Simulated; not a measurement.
Theory: DFT PBE, scalar-relativistic, plane waves, PAW, and for the lanthanide a 4f-in-core norm-conserving potential. All cells share a 660 eV cutoff and Γ-centred k meshes spaced about 0.3 Å⁻¹ or finer (0.25 for metals, 2π included). No spin polarisation.

All energies are static (0 K, no zero-point motion).

Compare these two cells of KPrI₄, each relaxed at this level.

A.

```xyz
6
Lattice="7.6835 0.0000 0.0000 0.0000 4.7865 0.0000 -0.4652 0.0000 8.3708" Properties=species:S:1:pos:R:3 pbc="T T T"
K     0.0000    0.0000    0.0000
Pr    3.6092    2.3933    4.1854
I     2.0065    2.3933    1.5340
I     5.2118    2.3933    6.8368
I     5.4359    0.0000    3.0758
I     1.7824    0.0000    5.2950
```

B.

```xyz
6
Lattice="4.4697 0.0000 0.0000 0.0000 9.0380 0.0000 0.0000 0.0000 8.8131" Properties=species:S:1:pos:R:3 pbc="T T T"
K     0.0000    0.0000    2.9853
Pr    0.0000    0.0000    7.7359
I     2.2348    7.1306    0.3840
I     2.2348    1.9074    0.3840
I     0.0000    6.8949    5.5940
I     0.0000    2.1431    5.5940
```

Question: Which would you expect to be lower, and how large is the difference?

Answer: A is lower, by 109 meV/atom. A has K and Pr ordered on rutile sites, space group P2/m (No. 10), 51.3 Å³/atom and a gap of 2.52 eV on its mesh; B has space group Pmm2 (No. 25), 59.3 Å³/atom and a gap of 2.04 eV. Counting I atoms around K and Pr (those within 1.25 times the shortest such distance or 1.15 times the sum of covalent radii, 1.27 where that leaves under three; a plus sign parts nearer from farther groups), A has K 4+2, Pr 6 and B has K 2+4, Pr 6. In A, around K lie 4 I at 3.48 Å and 2 I at 3.81 Å; Pr is surrounded by 6 I at 3.10–3.21 Å; I on its first site is surrounded by 1 Pr at 3.10 Å and 2 K at 3.48 Å; 1 more site not described. In B, around K lie 2 I at 3.38 Å, 4 I at 3.92 Å and 1 Pr at 4.06 Å; around Pr lie 2 I at 3.03 Å, 4 I at 3.28 Å and 1 K at 4.06 Å; I on its first site is surrounded by 2 Pr at 3.28 Å; 1 more site not described. Both come from trial cells of a structure search.

Weakly bound directions are ill-defined at this level, which has no dispersion term (Pmm2), and this can change margins and order among such cells. Spin–orbit coupling, which can matter for I, is left out. Kohn–Sham gaps at this level usually fall short of measured ones. The missing spin–orbit coupling can work the other way here. With atoms moved at random, A came back. B had no clear such test and can be a saddle point.

The lanthanide is trivalent by construction, without f bands, f moments or other valences.

Wall times, where recorded: PBE cell relaxation (2 runs, 6 atoms), 9.2 to 13 min each on one thread; PBE phonon run, 23 min on 3 threads. They ran on Intel Xeon Platinum 8488C (Sapphire Rapids). Launch command of the longest: `dft run input.yaml --threads 3 --pin off --max-ram 8448MiB --backend cpu --events-out ev --progress --plain --runs-dir out`. Each time covers all that its run computed. The hosts were shared with other jobs. The program was a development build.
